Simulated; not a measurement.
Method: DFT PBE, scalar-relativistic, plane waves, PAW. Cutoff 420 eV, Γ-centred meshes of about 0.25 Å⁻¹ or finer for metals and 0.3 Å⁻¹ for insulators (2π included), Gaussian smearing. No spin polarisation.

Relaxed structures of Nb3Te2Mo, with energies over the first row. Coordination counts Te atoms around Mo and Nb (those within 1.25 times the shortest such distance or 1.15 times the sum of covalent radii; a slash parts the counts of unlike sites).

```
#  form                            sites  V (Å³/atom)  coordination  ΔE (meV/atom)
1  P4mm  Nb 1a, 1b, 1a; Te 1a, 1b; Mo 1b         22.2  Nb 1/4, Mo 1              0
2  Pmma  Nb 2f, 2e, 2f; Te 2e, 2f; Mo 2e         22.2  Nb 1/4, Mo 1              8
```

A further structure, relaxed alike:

```xyz
6
Lattice="-1.7347 2.2907 7.2812 1.7347 -2.2907 7.2812 1.7347 2.2907 -7.2812" Properties=species:S:1:pos:R:3 pbc="T T T"
Nb    0.0000    0.0000    9.6911
Nb    0.0000    0.0000    4.8714
Nb    0.0000    2.2907    0.0000
Te    0.0000    0.0000   12.4503
Te    0.0000    0.0000    2.1122
Mo    1.7347    0.0000    0.0000
```

Question: Where does it fall in the ranking, and at what energy?

Answer: It is the highest, 275 meV/atom above row 1, with space group Immm (No. 71) and 19.3 Å³/atom. Counting Te atoms around Mo and Nb, this cell has Nb 4/5, Mo 4 and row 1 has Nb 1/4, Mo 1. Nb on a site of symmetry mm2 has 5 Te at 2.76–2.89 Å, 2 Nb at 2.97 Å, 2 Mo at 3.32 Å and 2 Nb at 3.47 Å; Nb on a site of symmetry mmm is surrounded by 4 Mo at 2.87 Å, 4 Nb at 2.97 Å, 4 Te at 3.12 Å and 2 Nb at 3.47 Å; Te has 2 Mo at 2.73 Å, 5 Nb at 2.76–2.89 Å, 2 Nb at 3.12 Å and 2 Te at 3.47 Å; around Mo lie 4 Te at 2.73 Å, 4 Nb at 2.87 Å, 4 Nb at 3.32 Å and 2 Mo at 3.47 Å.

The k mesh leaves some 4 meV/atom of noise in the energy of each metallic cell. No dispersion correction is applied, so the spacing and binding between layers, chains or molecules are poorly described (P4mm, Pmma), and this can change margins and order among such cells. These runs have no spin–orbit coupling, which can matter for Te. Trial moments fell under 0.15 μB along the way in P4mm, Pmma and Immm; another start might hold them. With atoms moved at random, row 1 came back. Row 2 and the further cell had no clear such test and can be saddle points.

Wall-clock times, where recorded: PBE single point (3 runs, 6 to 12 atoms), 54 s to 2.3 min each on one thread; PBE cell relaxation (3 runs, 6 to 12 atoms), 4.6 to 15 min each on one thread; PBE phonon run, 19 min on 3 threads. They ran on Arm Neoverse V2. Launch command of the longest: `dft run input.yaml --threads 3 --pin off --max-ram 7680MiB --backend cpu --events-out ev --progress --plain --runs-dir out`. This isn't a like-for-like benchmark. The hosts were shared with other jobs. The program was a development build.
